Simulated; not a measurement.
Level of theory: DFT PBE, scalar-relativistic, plane waves, PAW. All cells share a 420 eV cutoff and Γ-centred k meshes spaced about 0.3 Å⁻¹ or finer (0.25 for metals, 2π included). No spin polarisation in the final relaxations.

Temperature and zero-point effects are left out. All come from trial cells, and lower structures may exist.

**Question.** These unrelaxed guesses for Y₂Se are each relaxed within their symmetry. Order them by the energy at which they end, lowest first.
A.

```
CELL_PARAMETERS angstrom
3.52494 0.00000 0.00000
0.00000 3.52494 0.00000
0.00000 0.00000 10.49934
ATOMIC_POSITIONS crystal
Y 0.00000 0.00000 0.82617
Y 0.00000 0.00000 0.17383
Y 0.00000 0.00000 0.50000
Y 0.50000 0.50000 0.00000
Se 0.50000 0.50000 0.33195
Se 0.50000 0.50000 0.66805
```

B.

```
CELL_PARAMETERS angstrom
-2.32510 2.32510 8.14769
2.32510 -2.32510 8.14769
2.32510 2.32510 -8.14769
ATOMIC_POSITIONS crystal
Y 0.50000 0.00000 0.50000
Y 0.00000 0.50000 0.50000
Y 0.33400 0.33400 0.00000
Y 0.66600 0.66600 0.00000
Se 0.14000 0.14000 0.00000
Se 0.86000 0.86000 0.00000
```

C.

```
CELL_PARAMETERS angstrom
3.38981 -1.95661 0.00000
3.38981 1.95661 0.00000
-2.23510 0.00000 6.29279
ATOMIC_POSITIONS crystal
Y 0.73800 0.73800 0.23100
Y 0.26200 0.26200 0.76900
Se 0.00000 0.00000 0.00000
```

**Answer.** C (ends in R-3m, anti-cadmium chloride type, 0 meV/atom), A (ends in P4/mmm, 169 meV/atom), B (ends in I4/mmm, 184 meV/atom).

For metals, differences of a few meV/atom aren't resolved. With atoms moved at random, R-3m came back. Without a clear test, and held by symmetry: P4/mmm and I4/mmm. Some structure types and database cells were kept out of the candidates from the start, so a known form may be missing.

Time and hardware: 6 of the runs behind this (PBE cell relaxation; inputs of 3 to 6 atoms) needed 22 s to 2.7 min of wall time each (median 97 s), on one thread of Arm Neoverse V1. Launch command: `dft run input.yaml --threads 1 --pin off --max-ram 2560MiB --backend cpu --events-out ev --progress --plain --runs-dir out`. The hosts were shared, and the program was a development build.
